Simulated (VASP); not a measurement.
Crystal: NdN.

```
CELL_PARAMETERS angstrom
3.38628 0.00000 0.00000
-1.69314 2.93260 0.00000
0.00000 0.00000 3.30484
ATOMIC_POSITIONS crystal
Nd 0.00000 0.00000 0.00000
N 0.66667 0.33333 0.50000
```

The cell comes from a database or a generator and needn't be the stable form of this composition.

Base run:

```yaml
Program: VASP 6.6.1
Functional: PBEsol
Potentials_or_basis: VASP PAW PBE potentials, release 64 (Nd, N)
Cutoff: 520 eV
k_mesh: 6 × 6 × 6
Occupations: gaussian, width 0.05 eV
Spin: collinear spin, zero start
Starting_moments: "[0.0, 0.0] μB"
Hubbard_terms: Nd f U = 5 eV
```

Its results: band gap on the k mesh none (metal or under the smearing width); pressure -5.1 GPa; net moment -3.01 μB per cell; site moments Nd -2.88; N +0.10 μB.

Task: The run is repeated on the same cell with these changes: hubbard terms from Nd f U = 5 eV to Nd f U = 6 eV; further incar settings from ALGO = Normal; EDIFF = 1e-06 to ALGO = Normal; EDIFF = 1e-06; NBANDS = 20. What comes out?

Result: Band gap on the k mesh none (metal or under the smearing width); pressure -3.3 GPa; net moment 3.01 μB per cell; site moments Nd +2.87; N -0.08 μB.

Caveats: the magnetic or orbital state may not be the lowest; the PAW data sets were made with another functional, which shifts forces and pressure a little; spin-orbit coupling is left out, which moves the levels of the heavy elements.

Not every run made on this cell is shown here.

Of two timed runs behind this (PBEsol+U single point; inputs of 2 atoms), the shorter took 2.9 min of wall time and the longer 4.9 min, on one MPI rank of AMD EPYC 7R43 (Zen 3). Launch command: `mpirun -np 1 vasp_std > vasp.out`. The hosts were shared with other jobs, which can slow a run.
